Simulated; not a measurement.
## Structure search for Sr2NiS3

The calculation used DFT PBE, scalar-relativistic, plane waves, PAW. All cells share a 420 eV cutoff and Γ-centred k meshes spaced at most about 0.3 Å⁻¹ (about 0.25 or finer for metals, 2π included). Spin is collinear.

The zero of energy is the elements' standard structures at the same level; no fitted shifts are applied.

Temperature and zero-point effects are left out. Larger cells and other orderings weren't all tried, so the list isn't exhaustive. No Hubbard U is applied to the 3d shell of Ni. The reference form of S is held partly by dispersion forces, which this level lacks. The magnetic state reached may not be the lowest.

Invented guesses were relaxed alike, and ends that match in structure, energy and magnetic state were merged. ΔE counts from the first row. Coordination counts S atoms around Ni and Sr (those within 1.25 times the shortest such distance or 1.15 times the sum of covalent radii; a plus sign parts nearer from farther groups; a slash parts the counts of unlike sites).

```tsv
#	reached from	type and space group	atoms	Å³/atom	coordination	ΔE (meV/atom)	gap on mesh (eV)	moments
1	random cell	Cmmm (No. 65)	6	24.0	Sr 6, Ni 4	0	0.00	parallel, 0.2 μB
2	random cell	P4/mmm (No. 123)	6	24.2	Sr 4+4, Ni 4	175	0.00	parallel, 0.2 μB
3	Dy2CuAg3 type (P4mm)	P4mm (No. 99)	6	25.5	Sr 4/5+1, Ni 1	249	0.00	parallel, 1.2 μB
```

The lowest: Space group Cmmm (No. 65), orthorhombic, a = 4.157 Å, b = 15.831 Å, c = 4.382 Å. Sr is surrounded by 6 S at 2.97–3.03 Å; Ni has 2 S at 2.19 Å and 2 S at 2.35 Å; S on a site of symmetry m2m has 1 Ni at 2.35 Å and 4 Sr at 3.03 Å; S on a site of symmetry mmm is surrounded by 2 Ni at 2.19 Å and 4 Sr at 2.97 Å. Its energy over the elements is −1.33 eV/atom. It lies below the elements, which doesn't yet make it stable against other compounds or structures. An observed structure of this formula, if there is one, may be missing.

```yaml
crystal:
  lattice:
    - [2.07830, -7.91526, 0.00000]
    - [2.07830, 7.91526, 0.00000]
    - [0.00000, 0.00000, 4.38238]
  atoms:
    - { symbol: Sr, position: [0.13394, 0.86606, 0.50000] }
    - { symbol: Sr, position: [0.86606, 0.13394, 0.50000] }
    - { symbol: Ni, position: [0.50000, 0.50000, 0.00000] }
    - { symbol: S, position: [0.35180, 0.64819, 0.00000] }
    - { symbol: S, position: [0.64819, 0.35180, 0.00000] }
    - { symbol: S, position: [0.50000, 0.50000, 0.50000] }
```

The second: Space group P4/mmm (No. 123), tetragonal, a = 4.358 Å, c = 7.641 Å. Sr is surrounded by 4 S at 3.00 Å, 1 Sr at 3.53 Å and 4 S at 3.55 Å; Ni has 4 S at 2.18 Å, 8 Sr at 3.70 Å and 2 S at 3.82 Å; S on a site of symmetry mmm has 2 Ni at 2.18 Å and 4 Sr at 3.00 Å; S on a site of symmetry 4/mmm has 8 Sr at 3.55 Å and 2 Ni at 3.82 Å. Counting S atoms around Ni and Sr, the first has Sr 6, Ni 4 and the second has Sr 4+4, Ni 4. Cells relaxed within their symmetry can be saddle points.

```cif
data_structure
_symmetry_space_group_name_H-M 'P4/mmm'
_symmetry_Int_Tables_number 123
_cell_length_a 4.3579
_cell_length_b 4.3579
_cell_length_c 7.6412
_cell_angle_alpha 90.000
_cell_angle_beta 90.000
_cell_angle_gamma 90.000
_cell_volume 145.12
loop_
_atom_site_label
_atom_site_type_symbol
_atom_site_symmetry_multiplicity
_atom_site_Wyckoff_symbol
_atom_site_fract_x
_atom_site_fract_y
_atom_site_fract_z
_atom_site_occupancy
Sr1 Sr 2 h 0.50000 0.50000 0.26895 1
Ni1 Ni 1 a 0.00000 0.00000 0.00000 1
S1 S 2 f 0.00000 0.50000 0.00000 1
S2 S 1 b 0.00000 0.00000 0.50000 1
```

Some types were kept out of the candidates beforehand, so the set may lack a known form.
